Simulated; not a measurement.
The elements of this relaxed trial crystal are hidden behind letters.

```
lattice vectors (Å)
   3.1929    0.0000    0.0000
   0.0000    3.1929    0.0000
   0.0000    0.0000    9.0067
fractional positions
X 0.0000 0.0000 0.0000
Z 0.5000 0.5000 0.7545
Z 0.0000 0.0000 0.5000
Z 0.5000 0.5000 0.2455
Q 0.5000 0.0000 0.8830
Q 0.0000 0.5000 0.6271
Q 0.5000 0.0000 0.3729
Q 0.0000 0.5000 0.1170
```

Computed with an electronic-structure code, DFT PBE, scalar-relativistic, plane waves, PAW. Cutoff 420 eV, Γ-centred 8×8×4 mesh (8-atom cell), Gaussian smearing of 0.02 eV, no spin polarisation.

* Space group: P-4m2 (No. 115)
* Conventional cell: a = 3.193 Å, c = 9.007 Å
* Volume per atom: 11.48 Å³
* Density: 5.28 g/cm³
* Energy over the elements: −0.663 eV/atom
* Gap on the 8×8×4 mesh of the 8-atom cell: 2.05 eV

Energies are uncorrected and count from the elements' standard states at the same level.

Task: X is a p-block element of period 3, Z is a p-block element of period 4 and Q is a p-block element of period 2. Which elements are they?

Result: X = Al, Z = Ga, Q = N, so the formula is AlGa3N4. Density times volume gives a mean mass of 5.28 × 11.48/1.6605 = 36.5 u per atom, and this set has 36.5 u. Al is surrounded by 4 N at 1.91 Å; Ga on a site of symmetry 2mm is surrounded by 4 N at 1.97 Å; N on its first site has 2 Al at 1.91 Å and 2 Ga at 1.97 Å; 2 more sites not described. Other sets within the hints have nearly the same mass, so mass alone doesn't settle it; this one was computed.

Kohn–Sham gaps at this level usually fall short of measured ones. A structure relaxed within its symmetry needn't be a true minimum.

Wall-clock times with 8 atoms in the input, where recorded: PBE single point, 8.7 s; PBE cell relaxation (2 runs), 42 to 69 s each. They ran on one thread of Intel Xeon Platinum 8259CL (Skylake/Cascade Lake). Launch command: `dft run input.yaml --threads 1 --pin off --max-ram 2560MiB --backend cpu --events-out ev --progress --plain --runs-dir out`. This isn't a like-for-like benchmark. The hosts were shared with other jobs. The program was a development build.
